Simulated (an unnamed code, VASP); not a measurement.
# One calculation of Hf3N2, two programs

File INCAR:

```
SYSTEM = Hf3N2
PREC = Accurate
ENCUT = 520
EDIFF = 1E-6
ISMEAR = 0
SIGMA = 0.1
LREAL = .False.
LASPH = .True.
NELM = 80
ALGO = Normal
ISIF = 2
LWAVE = .False.
LCHARG = .False.
GGA = PE
NBANDS = 28
```

File KPOINTS:

```
regular mesh
0
Gamma
  6 6 2
  0 0 0
```

POSCAR

```
Hf3N2
1.0
    2.2489824700     -2.6880208100      0.0000000000
    2.2489824700      2.6880208100      0.0000000000
    0.0000000000      0.0000000000      7.8997841100
Hf N
3 2
Direct
    0.5000000000      0.5000000000      0.7141602900
    0.5000000000      0.5000000000      0.2858397100
    0.0000000000      0.0000000000      0.5000000000
    0.0000000000      0.5000000000      0.5000000000
    0.5000000000      0.0000000000      0.5000000000
```

Input for the unnamed code:

```yaml
crystal:
  lattice:
    - [2.24898247, -2.68802081, 0.0]
    - [2.24898247, 2.68802081, 0.0]
    - [0.0, 0.0, 7.89978411]
  atoms:
    - { symbol: Hf, position: [0.5, 0.5, 0.71416029] }
    - { symbol: Hf, position: [0.5, 0.5, 0.28583971] }
    - { symbol: Hf, position: [0.0, 0.0, 0.5] }
    - { symbol: "N", position: [0.0, 0.5, 0.5] }
    - { symbol: "N", position: [0.5, 0.0, 0.5] }
basis:
  ecutwfc: 420
kpoints:
  mp_grid: { grid: [6, 6, 2] }
hamiltonian:
  xc: pbe
scf:
  occupations: { method: gaussian, width: 0.1 }
  lower_state_search: "off"
output:
  forces: true
  stress: true
  eigenvalues: true
```

Alike in both runs: task single point; functional PBE; k mesh 6 × 6 × 2; occupations gaussian, width 0.1 eV; no spin polarisation.

|  | VASP | unnamed code |
| --- | --- | --- |
| version | VASP 6.6.1 | unnamed code |
| potentials or method | VASP PAW PBE potentials, release 64 (Hf_pv, N) | scalar-relativistic, plane waves, PAW |
| plane-wave cutoff (eV) | 520 | 420 |
| valence electrons in the cell | 40 | 88 |

|  | VASP | unnamed code | unnamed code less VASP |
| --- | --- | --- | --- |
| gap on the k mesh at the Fermi level (eV) | none | none | - |
| rms of the force components (eV/Å) | 0.185 | 0.126 | -0.0588 |

Atom by atom the forces differ by 0.059 eV/Å (rms over components). A gap of «none» marks a metal or a gap that the smearing closes. With one functional, cell and mesh, what is left measures potentials, basis and numerics. The two sets of potentials don't hold the same shells in valence.

Caveats: the k mesh is coarse (spacing up to 0.40 Å⁻¹), so the values aren't converged. The runs have no spin-orbit coupling, so splittings on Hf are missing.

Cost of the runs:

|  | unnamed code | VASP |
| --- | --- | --- |
| wall time | 8.4 s | not given |
| run on | 1 thread | 1 core |
| processor | Arm Neoverse V1 | Intel Xeon Platinum 8488C (Sapphire Rapids) |
| launch command | `dft run input.yaml --threads 1 --pin off --max-ram 2560MiB --backend cpu --events-out ev --progress --plain --runs-dir out` | `mpirun -np 1 vasp_std > vasp.out` |

Each run was timed once on a shared host, so it is rough. A run may also have computed things that aren't shown. The unnamed code was a development build.
